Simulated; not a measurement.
Single point with r2SCAN, no spin polarisation. Cutoff 500 eV, PAW datasets, 3×4×2 (shifted by 0, 0.5, 0.5 steps) k mesh, fermi-dirac filling (width 0.0395 eV).

Computed maps in the lattice plane spanned by a (left to right, 8.07 Å, 24 points from zero) and c (bottom to top, 8.74 Å, 26 points from zero), 90° apart, at height 0.265 along b. The fields are smooth PAW ones with compensation charges, not the true ones near nuclei.

Valence density. Digits on a logarithmic scale: 0 up to 0.03 e/Å³, each further digit a factor of 1.6, 9 from 1.3 e/Å³ up:
```
456775432100112344555443
344544321111222223333333
233333221125665322222222
222222211258998521111112
554321111379999731111124
997421111379999841111247
999731112369999732111369
999842222247997532222379
999742222234554433222379
998633333223344444322258
665444443333445555432235
334455554433467886532112
234567766444579999642111
235679997644699999743111
235799999655689999743111
235799999754579998642111
234689998654457876543211
234578987543345555443322
234556665432233445555432
334555554321123456666543
455665543211123457998754
568997542100123569999865
689999642100123579999975
699999742100123579999865
699999742100023467998765
579998532100012456676554
```

Question: The cell is CaInSb. Which atoms lie within 0.2 Å of this plane, and where (fractions of a and c)?

Answer: Ca at (0.02, 0.69), Ca at (0.52, 0.78), Sb at (0.25, 0.39), Sb at (0.79, 0.11), In at (0.13, 0.07), In at (0.64, 0.44). The whole cell:
```
Ca Sb In
1.0
     8.07293   -0.01261    0.00576
    -0.00751    4.83004    0.00495
     0.00627    0.00905    8.73600
Ca Sb In
4 4 4
Cartesian
  0.1960 1.3852 5.9913
  3.7773 3.5428 2.0432
  4.2347 1.2799 6.7765
  7.7044 3.3752 2.5665
  2.0146 1.2671 3.4186
  1.7510 3.7034 7.8793
  6.3438 1.1173 0.9951
  5.8337 3.6023 5.2505
  1.0767 1.1982 0.6053
  2.8439 3.4067 5.1321
  5.1366 1.4215 3.8886
  6.8446 4.0409 8.6349
```

Origin: a known structure type with other elements, at an estimated volume, so it need not be a known compound. Caveats: the k mesh is coarse if the cell is a metal; atoms or cell far from equilibrium.

Time and hardware: the run behind this (12 atoms in its input) needed 3.3 min (wall time) on one thread (processor not recorded). The program was a development build.
